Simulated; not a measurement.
Energy, volume and coordination in Cd₄S₃

Level of theory: DFT PBE, scalar-relativistic, plane waves, PAW. All cells share a 420 eV cutoff and Γ-centred k meshes spaced at most about 0.3 Å⁻¹ (about 0.25 or finer for metals, 2π included). No spin polarisation.

All energies are static (0 K, no zero-point motion). Rows are sorted by volume; energies count from the lowest form computed. Coordination counts S atoms around Cd (those within 1.25 times the shortest such distance or 1.15 times the sum of covalent radii, 1.27 where that leaves under three; a plus sign parts nearer from farther groups; a slash parts the counts of unlike sites).

```
row   form    source  atoms  coordination  V (Å³/atom)  gap on mesh (eV)  ΔE (meV/atom)
  1   R-3m  invented      7        Cd 3/6         21.6                 0             11
  2  P-3m1  invented      7        Cd 3/6         21.8                 0            105
  3    R3m  invented      7      Cd 2+2/6         22.7              0.48              ?
  4  P-43m  invented      7          Cd 3         24.8              0.60             46
  5    R3m  invented      7          Cd 3         26.2              1.24              9
  6   P3m1  invented      7    Cd 1+1/3/4         26.4              0.05              0
```

The cell of row 3:

```yaml
crystal:
  lattice:
    - [3.79545, 2.19131, 3.18816]
    - [-3.79545, 2.19131, 3.18816]
    - [0.00000, -4.38261, 3.18816]
  atoms:
    - { symbol: Cd, position: [0.20031, 0.81640, 0.20031] }
    - { symbol: Cd, position: [0.20031, 0.20031, 0.81640] }
    - { symbol: Cd, position: [0.81640, 0.20031, 0.20031] }
    - { symbol: Cd, position: [0.67581, 0.67581, 0.67581] }
    - { symbol: S, position: [0.66487, 0.16949, 0.66487] }
    - { symbol: S, position: [0.66487, 0.66487, 0.16949] }
    - { symbol: S, position: [0.16949, 0.66487, 0.66487] }
```

Q: How far above the lowest form does the open row lie?

A: 76 meV/atom, which puts it above row 4 and below row 2. Counting S atoms around Cd, row 3 has Cd 2+2/6 and the lowest form (row 6) has Cd 1+1/3/4.

An observed structure of this formula, if there is one, may be missing.

Kohn–Sham gaps at this level usually fall short of measured ones. Cells relaxed within their symmetry can be saddle points. Some structure types and database cells were kept out of the candidates from the start, so a known form may be missing.

With divalent Cd and S²⁻, Cd₄S₃ keeps two electrons per formula unit beyond what sulfide needs, and these must enter Cd 5s-derived states. Row 3 shows one way to hold them: three of its Cd atoms form a closed triangle with contacts about as short as in the metal, while the fourth sits in a sulfur octahedron. This suggests a three-centre, two-electron bond beside an ordinary Cd²⁺ ion, in keeping with the gap. Such pairing doesn't secure a low energy, since row 3 lies 76 meV/atom up.

Nor does density set the order. Rows 1, 5 and 6 fall within 11 meV/atom of each other, yet range from gapless to a gap of 1.24 eV. Their order is too close to call, and missing dispersion could well shift it towards the denser row 1. The gap widens with volume up to row 5, but row 6 breaks the pattern. Whether any of these forms would survive against separation into CdS and Cd metal remains open.
